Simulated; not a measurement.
Review of an SCF result for FeCl

System: FeCl, a test cell of our own (not relaxed); the cell holds 4 atoms.

Computed with DFT, PBE, norm-conserving potentials, plane waves, scalar-relativistic.

```yaml
crystal:
  lattice:
    - [3.320749, 0.0, 0.0]
    - [0.0, 3.309348, 0.0]
    - [0.0, 0.0, 4.69536]
  atoms:
    - { symbol: Fe, position: [0.0020984, 0.00043552, 0.00127629], spin: 4 }
    - { symbol: Fe, position: [0.49746937, 0.49640203, 0.49766507], spin: -4 }
    - { symbol: Cl, position: [0.49875893, 0.503211, 0.00307278] }
    - { symbol: Cl, position: [-0.00082881, 0.00125486, 0.50296254] }
hamiltonian:
  xc: pbe
  pseudopotentials: { kind: nc }
kpoints:
  mp_grid: { grid: [1, 1, 1], shift: [0, 0, 0] }
magnetization:
  spin_polarized: true
scf:
  occupations: { method: fermi_dirac }
  lower_state_search: full
```

Settings in force: cutoff 1225 eV, smearing width 0.1 eV; full search for lower states.

The run converged after 108 iterations in all: ferromagnetic, site moments Fe1 -2.83, Fe2 -2.83 μB, total -6.00 μB per cell.

One k-point is far from converged for this cell: the case tests the SCF and predicts nothing for the material.

A semilocal functional without U tends to delocalise d and f electrons, and can give a metal where the real compound is an insulator.

Site moments are taken inside atomic spheres and don't add up to the total.

Would you trust this as the ground state? If a lower solution is known, describe it.

As far as the runs go, yes: it is the lowest of 2 states reached by 6 converged runs, and the next lies 101 meV/atom higher (antiferromagnetic, site moments Fe1 2.49, Fe2 -2.48 μB, total 0.01 μB per cell). The run first closed 101 meV/atom higher, and its search went on from there. That doesn't prove a ground state. Only collinear orders within this cell were tried; the true ground state may need a larger cell. No run without spin polarisation was made.

Run times: 6 timed runs behind this (PBE single point; inputs of 4 atoms) needed 4.7 to 17 s of wall time each (median 8.3 s), on 2 threads (processor not recorded). The program was a development build.
